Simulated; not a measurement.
MgSe, NiAs type (r2SCAN geometry), in the program:

Space group P6_3/mmc (No. 194). a = 3.846 Å, b = 3.846 Å, c = 6.416 Å, α = 90.00°, β = 90.00°, γ = 120.00°
```
atom  site  symmetry       x       y       z
  Mg    2a      -3m.  0.0000  0.0000  0.0000
  Se    2c      -6m2  0.3333  0.6667  0.2500
```

G0W0@PBE with 309 empty bands, a screening cutoff of 140 eV and a 6×6×2 mesh (PAW, contour deformation) gives 3.621 eV over the mesh points, from a PBE gap of 2.377 eV; it sums over 335 bands with 313 plane waves in the screening and a wave cutoff of 420 eV. G0W0 here is at a finite number of bands, screening cutoff and k mesh, not at the basis limit. Simulation only: spin-unpolarised, and no claim that this is the phase found in nature.

Problem. Estimate the gap with starting point r2SCAN.

Solution. 3.929 eV (+0.308 eV), from a Kohn-Sham gap of 3.130 eV.

Problem. Estimate the gap with mesh 6×6×4, empty bands 133, screening cutoff 80 eV.

Solution. 3.450 eV (-0.171 eV), from a Kohn-Sham gap of 2.377 eV.

Spin-orbit coupling is left out.

Timing: 3 timed runs behind this (inputs of 4 atoms) needed 1.8 to 5.6 min of wall time each, on 2 threads of Intel Xeon Platinum 8488C (Sapphire Rapids). The hosts were shared with other jobs. The program was a development build.
